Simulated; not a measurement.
MnGePd: input and output

Input file of the program:

```yaml
crystal:
  lattice:
    - [3.279217, 5.73351, -0.02417]
    - [-3.423645, 5.816896, -0.026971]
    - [0.001509, -0.015908, 3.569248]
  atoms:
    - { symbol: Ge, position: [0.320391, 0.339421, 0.976356] }
    - { symbol: Mn, position: [0.667185, 0.673171, 0.989322] }
    - { symbol: Ge, position: [0.006687, 0.998336, 0.515979] }
    - { symbol: Pd, position: [0.264243, 0.739905, 0.9951] }
    - { symbol: Pd, position: [0.749039, 0.984709, 0.997091] }
    - { symbol: Pd, position: [0.97903, 0.278804, 0.006443] }
    - { symbol: Mn, position: [0.606865, 0.407638, 0.491895] }
    - { symbol: Ge, position: [0.385656, 0.029789, 0.511003] }
    - { symbol: Mn, position: [0.014051, 0.594756, 0.489849] }
kpoints:
  mp_grid: { grid: [3, 3, 5], shift: [0.5, 0.5, 0.5] }
magnetization:
  spin_polarized: false
scf:
  occupations: { method: fermi_dirac }
  lower_state_search: "off"
  max_iter: 200
hamiltonian:
  pseudopotentials: { kind: paw }
  xc: { exchange: { slater: 0.36, b88: 0.64 }, correlation: lyp }
basis:
  ecutwfc: 420
  fft_grid_basis: typed
output:
  forces: true
  stress: true
  eigenvalues: true
  bader: true
  populations: true
  elf: true
  write_potential: true
  volumetric_format: npy
  dos:
    e_range: [-12, 8]
    de: 0.05
    projected: { site_lists: { Ge: [Ge], Mn: [Mn], Pd: [Pd] } }
checkpoint:
  read: saved_state
```

The saved state is an earlier solution for the same cell, perhaps on another mesh. 

Excerpt of what it printed:

```
SCF iter   1: F=—  Δρ=2.44e-3  dr2=4.27e-3
SCF iter   2: F=—  Δρ=1.24e-3  dr2=1.11e-3
SCF iter   3: F=—  Δρ=3.25e-4  dr2=5.98e-5
SCF iter   4: F=—  Δρ=1.01e-4  dr2=9.41e-6
SCF iter   5: F=—  Δρ=3.90e-5  dr2=1.68e-6
SCF iter   6: F=—  Δρ=1.66e-5  dr2=1.82e-7
SCF iter   7: F=-45146.3397 eV  Δρ=5.91e-6  dr2=3.36e-8
Free energy (F): -45146.3397 eV
Harris-Foulkes:  -45146.3397 eV  (|F-HF|=1.21e-8)
Internal energy: -45145.8602 eV  (E = F + TS)
E sigma→0 (E₀):  -45146.0999 eV
Entropy (-TS):   -0.4795 eV (-53.274 meV/atom)
Fermi energy:    16.1086 eV
--- Per-component energies (eV) ---
  E_band       = -1434.3886
  E_kinetic    = 2798.2741
  E_local      = -17740.8572  (includes V_loc(G=0)·N_el)
  E_nonlocal   = 2625.4563
  E_hartree    = 7458.9657
  E_xc         = -1043.3997
  E_vxc        = -1234.1287  (∫ρ·V_xc dr)
  E_paw        = -20891.2468  (= ΣΔE_a)
  E_vpaw       = -2801.0651  (= ΣTr[D̂ρ^β])
  E_aug_tail   = 0.0014  (compensation charges beyond the density's cutoff)
  E_ewald      = -18357.3845
  E_core_change = 4.3305  (= ΣΔE_core)
  E_smearing   = -0.4795  (= −TS)
--- Forces (eV/Å), atoms counted from 1 ---
  atom   1  Ge    -0.4959     1.8453     0.3915
  atom   2  Mn     0.6316    -0.7927    -0.0277
  atom   3  Ge    -0.7730    -1.1122    -0.7391
  atom   4  Pd     0.5237    -0.2952     0.2729
  atom   5  Pd    -0.5099     0.2630     0.2714
  atom   6  Pd    -0.1550    -0.1030     0.1267
  atom   7  Mn    -0.4125     1.1422     0.1022
  atom   8  Ge     1.7204    -0.1793    -0.4201
  atom   9  Mn    -0.5293    -0.7681     0.0220
--- Stress (GPa, compression-positive) ---
       -5.1827      -0.1927      -0.2605
       -0.1927      -1.7279       0.4181
       -0.2605       0.4181      -6.2612
  P = ⅓ Tr σ = -4.3906 GPa (-43.906 kbar)
--- Löwdin populations: 9 sites ---
  site symbol       q [e]
     0     Ge     14.6599
     1     Mn     14.8793
     2     Ge     14.8210
     3     Pd     17.2253
     4     Pd     17.2319
     5     Pd     17.2160
     6     Mn     14.7221
     7     Ge     14.3674
     8     Mn     14.7086
  spilling = 0.0083 (of n_electrons = 141.0000)
```

Origin: a cell with a point defect, so it need not be a known compound. Caveats: no spin polarisation, so a magnetic state may lie lower; the k mesh is coarse if the cell is a metal; atoms or cell far from equilibrium; forces of this functional can be a tenth off on these datasets.

The run behind this (9 atoms in its input) took 2.1 min (wall time) on one thread (processor not recorded). The program was a development build.
